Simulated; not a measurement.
**Lattice vibrations of SiO2 at Γ**

Level of theory: DFT PBE+D3(BJ), scalar-relativistic, plane waves, PAW. Plane waves to 420 eV; Γ-centred k mesh 12×12×6; fixed occupations. No spin polarisation. Phonons by linear response, acoustic sum rule imposed.

Relaxed structure:
```
Si O
1.0
     2.32733   -1.34367    0.00983
     2.32733    1.34367    0.00983
    -1.57484    0.00000    4.56867
Si O
1 2
Direct
  0.00000 0.00000 0.00000
  0.26651 0.26651 0.80003
  0.73349 0.73349 0.19997
```

It was reached by relaxing an invented guess, and it needn't be the stable form of this composition.

**Question.** Is this structure stable against zone-centre distortions?

**Answer.** Yes, at Γ: no optical mode is imaginary. Strains and other wave vectors aren't tested by this run.

**Question.** List the optical modes at Γ without the LO field (i marks imaginary ones).

**Answer.**
```csv
frequency (cm⁻¹),degeneracy,IR intensity of the level ((D/Å)²/amu)
538,1,0.00
538,1,0.00
556,1,24.87
556,1,24.87
694,1,0.00
834,1,6.09
```

Cost: the PBE+D3(BJ) phonon run behind this needed 54 s on one thread of AMD EPYC 9R45 (Zen 5), with a peak memory of 0.86 GiB. Command: `dft run input.yaml --threads 1 --pin off --max-ram 2560MiB --backend cpu --events-out ev --progress --plain --runs-dir out`. The host was shared, so the time is rough. The program was a development build.
